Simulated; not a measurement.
Level of theory: DFT PBE, scalar-relativistic, plane waves, PAW. All cells share a 420 eV cutoff and Γ-centred k meshes spaced about 0.3 Å⁻¹ or finer (0.25 for metals, 2π included). No spin polarisation.

Temperature and zero-point effects are left out.

Two forms of Si₅P₃ were relaxed alike.

A.

```cif
data_structure
_symmetry_space_group_name_H-M 'Pm-3m'
_symmetry_Int_Tables_number 221
_cell_length_a 4.9972
_cell_length_b 4.9972
_cell_length_c 4.9972
_cell_angle_alpha 90.000
_cell_angle_beta 90.000
_cell_angle_gamma 90.000
_cell_volume 124.79
loop_
_atom_site_label
_atom_site_type_symbol
_atom_site_symmetry_multiplicity
_atom_site_Wyckoff_symbol
_atom_site_fract_x
_atom_site_fract_y
_atom_site_fract_z
_atom_site_occupancy
Si1 Si 3 d 0.50000 0.00000 0.00000 1
Si2 Si 1 a 0.00000 0.00000 0.00000 1
Si3 Si 1 b 0.50000 0.50000 0.50000 1
P1 P 3 c 0.00000 0.50000 0.50000 1
```

B.

```cif
data_structure
_symmetry_space_group_name_H-M 'P-3m1'
_symmetry_Int_Tables_number 164
_cell_length_a 3.6219
_cell_length_b 3.6219
_cell_length_c 31.7572
_cell_angle_alpha 90.000
_cell_angle_beta 90.000
_cell_angle_gamma 120.000
_cell_volume 360.78
loop_
_atom_site_label
_atom_site_type_symbol
_atom_site_symmetry_multiplicity
_atom_site_Wyckoff_symbol
_atom_site_fract_x
_atom_site_fract_y
_atom_site_fract_z
_atom_site_occupancy
Si1 Si 2 c 0.00000 0.00000 0.96310 1
Si2 Si 2 d 0.66667 0.33333 0.22702 1
Si3 Si 2 d 0.66667 0.33333 0.30102 1
Si4 Si 2 d 0.33333 0.66667 0.40395 1
Si5 Si 2 d 0.33333 0.66667 0.32951 1
P1 P 2 d 0.66667 0.33333 0.93245 1
P2 P 2 c 0.00000 0.00000 0.19614 1
P3 P 2 d 0.66667 0.33333 0.43497 1
```

Question: Which is lower in energy, and by how much?

Answer: B is lower, by 200 meV/atom. A has space group Pm-3m (No. 221), 15.6 Å³/atom and no gap on its mesh; B has space group P-3m1 (No. 164), 22.5 Å³/atom and a gap of 0.61 eV. Counting P atoms around Si (those within 1.25 times the shortest such distance or 1.15 times the sum of covalent radii, 1.27 where that leaves under three; the shortest distance is added where it exceeds 1.18 times the sum of covalent radii; a slash parts the counts of unlike sites), A has Si 4/6/12 from 3.5 Å and B has Si 3/4 from 3.9 Å/3+3 from 3.9 Å. A holds Si–Si bonds in all directions (shortest 2.50 Å); B holds Si–Si nets (shortest 2.28 Å). Both come from trial cells of a structure search.

Weakly bound directions are ill-defined at this level, which has no dispersion term (P-3m1), and this can change margins and order among such cells. Kohn–Sham gaps at this level usually fall short of measured ones. In Pm-3m an odd number of electrons in the primitive cell allows no gap without spin; a larger cell or a magnetic state could open one. With atoms moved at random, B came back. A had no clear such test and can be a saddle point.

Wall time of the runs, where recorded: PBE cell relaxation (2 runs, 8 to 16 atoms), 37 s to 6.4 min each on one thread; PBE phonon run, 22 min on 3 threads. They ran on Intel Xeon at 2.5 GHz (Skylake/Cascade Lake). Launch command of the longest: `dft run input.yaml --threads 3 --pin off --max-ram 7680MiB --backend cpu --events-out ev --progress --plain --runs-dir out`. This isn't a like-for-like benchmark. The hosts were shared with other jobs. The program was a development build.
